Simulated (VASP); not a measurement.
# MgO: deformation potentials

MgO, Fm-3m (no. 225), 2 atoms in the cell. PBEsol, deformation potentials by finite strains; PAW potentials Mg, O (PBE set).

Variation: hydrostatic, xx deformation; Step (strain; for the hydrostatic kind the relative change of volume): 0.01; Strains: hydrostatic, xx.

## Input

INCAR.step1:
```
SYSTEM = MgO
PREC = Accurate ; ENCUT = 520
EDIFF = 1E-8 ; LREAL = .False.
LASPH = .True. ; LWAVE = .False.
LCHARG = .False. ; ALGO = Normal
NELM = 100 ; ISMEAR = 0
SIGMA = 0.01 ; EFERMI = MIDGAP
GGA = PS ; IBRION = 2
ISIF = 3 ; NSW = 60
EDIFFG = -0.001
```

INCAR.step2, as INCAR.step1 but for:
```
- IBRION = 2
- ISIF = 3
- NSW = 60
- EDIFFG = -0.001
+ ISYM = 0
+ NBANDS = 12
```

INCAR.step3, as INCAR.step2 but for:
```
- ISYM = 0
+ ICORELEVEL = 1
```

INCAR.step5, as INCAR.step3 but for:
```
- ICORELEVEL = 1
- NBANDS = 12
+ IBRION = 2
+ ISIF = 2
+ NSW = 40
+ EDIFFG = -0.001
```

KPOINTS.step1:
```
k-points
0
Gamma
  12 12 12
```

KPOINTS.step2:
```
k-points
0
Gamma
  14 14 14
```

KPOINTS.step3:
```
k-points
0
Gamma
  9 9 9
```

KPOINTS_OPT:
```
Gamma, valence top, conduction bottom
3
Reciprocal
 0.0000000000  0.0000000000  0.0000000000 1
 0.0000000000  0.0000000000  0.0000000000 1
 0.0000000000  0.0000000000  0.0000000000 1
```

POSCAR.step1:
```
MgO
1.0
    0.0000000000      2.0970013927      2.0970013927
    2.0970013927      0.0000000000      2.0970013927
    2.0970013927      2.0970013927      0.0000000000
Mg O
1 1
Direct
    0.0000000000      0.0000000000      0.0000000000
    0.5000000000      0.5000000000      0.5000000000
```

POSCAR.step2:
```
Mg O
 1.0000000000000000
    -0.0000000000000000    2.1048435202798936    2.1048435202798936
     2.1048435202798936   -0.0000000000000000    2.1048435202798936
     2.1048435202798936    2.1048435202798936    0.0000000000000000
 Mg  O
   1   1
Direct
  0.0000000000000000  0.0000000000000000 -0.0000000000000000
  0.5000000000000000  0.5000000000000000  0.5000000000000000
```

POSCAR.step3:
```
Mg O
 1.0000000000000000
    -0.0000000000000000    2.0978390558053657    2.0978390558053657
     2.0978390558053657   -0.0000000000000000    2.0978390558053657
     2.0978390558053657    2.0978390558053657    0.0000000000000000
 Mg  O
   1   1
Direct
  0.0000000000000000  0.0000000000000000 -0.0000000000000000
  0.5000000000000000  0.5000000000000000  0.5000000000000000
```

POSCAR.step4:
```
Mg O
 1.0000000000000000
    -0.0000000000000000    2.1118713719263016    2.1118713719263016
     2.1118713719263016   -0.0000000000000000    2.1118713719263016
     2.1118713719263016    2.1118713719263016    0.0000000000000000
 Mg  O
   1   1
Direct
  0.0000000000000000  0.0000000000000000 -0.0000000000000000
  0.5000000000000001  0.5000000000000001  0.4999999999999999
```

POSCAR.step5:
```
Mg O
 1.0000000000000000
     0.0000000000000000    2.1048435202798936    2.1048435202798936
     2.0837950850770945    0.0000000000000000    2.1048435202798936
     2.0837950850770945    2.1048435202798936    0.0000000000000000
 Mg  O
   1   1
Direct
  0.0000000000000000  0.0000000000000000  0.0000000000000000
  0.5000000000000000  0.5000000000000000  0.5000000000000000
```

POSCAR.step6:
```
Mg O
   1.00000000000000
     0.0000000000000000    2.1048435202798936    2.1048435202798936
     2.0837950850770945    0.0000000000000000    2.1048435202798936
     2.0837950850770945    2.1048435202798936    0.0000000000000000
  Mg              O
     1     1
Direct
     0.0000000000000000    0.0000000000000000    0.0000000000000000
     0.5000000000000000    0.5000000000000000    0.5000000000000000
```

POSCAR.step7:
```
Mg O
 1.0000000000000000
     0.0000000000000000    2.1048435202798936    2.1048435202798936
     2.1258919554826927    0.0000000000000000    2.1048435202798936
     2.1258919554826927    2.1048435202798936    0.0000000000000000
 Mg  O
   1   1
Direct
  0.0000000000000000  0.0000000000000000 -0.0000000000000000
  0.5000000000000000  0.5000000000000000  0.5000000000000000
```

POSCAR.step8:
```
Mg O
   1.00000000000000
     0.0000000000000000    2.1048435202798936    2.1048435202798936
     2.1258919554826927    0.0000000000000000    2.1048435202798936
     2.1258919554826927    2.1048435202798936    0.0000000000000000
  Mg              O
     1     1
Direct
     0.0000000000000000    0.0000000000000000    0.0000000000000000
     0.5000000000000000    0.5000000000000000    0.5000000000000000
```

Commands (each step's output is kept before the next begins):
```
cat potpaw_PBE.64/Mg/POTCAR potpaw_PBE.64/O/POTCAR > POTCAR
cp INCAR.step1 INCAR
cp KPOINTS.step1 KPOINTS
cp POSCAR.step1 POSCAR
mpirun -np 2 vasp_std > vasp.out
cp CONTCAR POSCAR
cp INCAR.step2 INCAR
cp KPOINTS.step2 KPOINTS
cp POSCAR.step2 POSCAR
mpirun -np 2 vasp_std > vasp.out
cp INCAR.step3 INCAR
cp KPOINTS.step3 KPOINTS
cp POSCAR.step3 POSCAR
mpirun -np 2 vasp_std > vasp.out
cp POSCAR.step4 POSCAR
mpirun -np 2 vasp_std > vasp.out
cp INCAR.step5 INCAR
cp POSCAR.step5 POSCAR
mpirun -np 2 vasp_std > vasp.out
cp INCAR.step3 INCAR
cp POSCAR.step6 POSCAR
mpirun -np 2 vasp_std > vasp.out
cp INCAR.step5 INCAR
cp POSCAR.step7 POSCAR
mpirun -np 2 vasp_std > vasp.out
cp INCAR.step3 INCAR
cp POSCAR.step8 POSCAR
mpirun -np 2 vasp_std > vasp.out
```

## Result

- Gap deformation potential per relative change of volume (eV): -9.68
- The same for the direct gap at Gamma per relative change of volume (eV): -9.68
- Gap deformation potential per strain xx, mean over the states that are equal without strain (eV): -9.67

Shift of the valence top, mean over its states that are equal at rest, against the deepest core levels (eV):

| k point | per relative change of volume | per strain xx |
|---|---|---|
| 0.000 0.000 0.000 | 4.18 | 4.18 |

Shift of the conduction bottom, mean over its states that are equal at rest, against the deepest core levels (eV):

| k point | per relative change of volume | per strain xx |
|---|---|---|
| 0.000 0.000 0.000 | -5.50 | -5.49 |

Limits: Shifts of single edges take the deepest core levels as the reference, which a strain moves a little too.

VASP 6.6.1 took 207 s on 2 cores (Intel Xeon Platinum 8175M @ 2.50GHz (Skylake/Cascade Lake)), a shared host.
